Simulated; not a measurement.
The cell below belongs to a search over invented structures; it isn't taken from experiment.

Input and command of a plane-wave DFT calculation:

```yaml
crystal:
  lattice:
    - [3.3409055319, 0.0, 0.0]
    - [-1.6704527659, 2.8933090623, 0.0]
    - [0.0, 0.0, 14.4259705616]
  atoms:
    - { symbol: V, position: [0.0, 0.0, 0.25], spin: 1.01 }
    - { symbol: V, position: [0.0, 0.0, 0.75], spin: 1.01 }
    - { symbol: Se, position: [0.3333333333, 0.6666666667, 0.3607299132] }
    - { symbol: Se, position: [0.6666666667, 0.3333333333, 0.8607299132] }
    - { symbol: Se, position: [0.3333333333, 0.6666666667, 0.1392700868] }
    - { symbol: Se, position: [0.6666666667, 0.3333333333, 0.6392700868] }
basis:
  ecutwfc: 500
kpoints:
  mp_grid: { grid: [12, 12, 4] }
hamiltonian:
  xc: r2scan
scf:
  occupations: { method: gaussian, width: 0.1 }
output:
  forces: true
  stress: true
  eigenvalues: true
  populations: true
magnetization:
  spin_polarized: true
```

```bash
dft run input.yaml --threads 1 --pin off --max-ram 2560MiB --backend cpu --events-out ev --progress --plain --runs-dir out
```

Processor: Arm Neoverse V2, 1 thread, on a host shared with other jobs.

Problem. Estimate time, memory and problem size.

Solution. About 2.6 min, peak memory 1.2 GiB. It solves 56 bands at 57 k points (after reduction by symmetry) with about 3485 plane waves, in 16 SCF iterations.
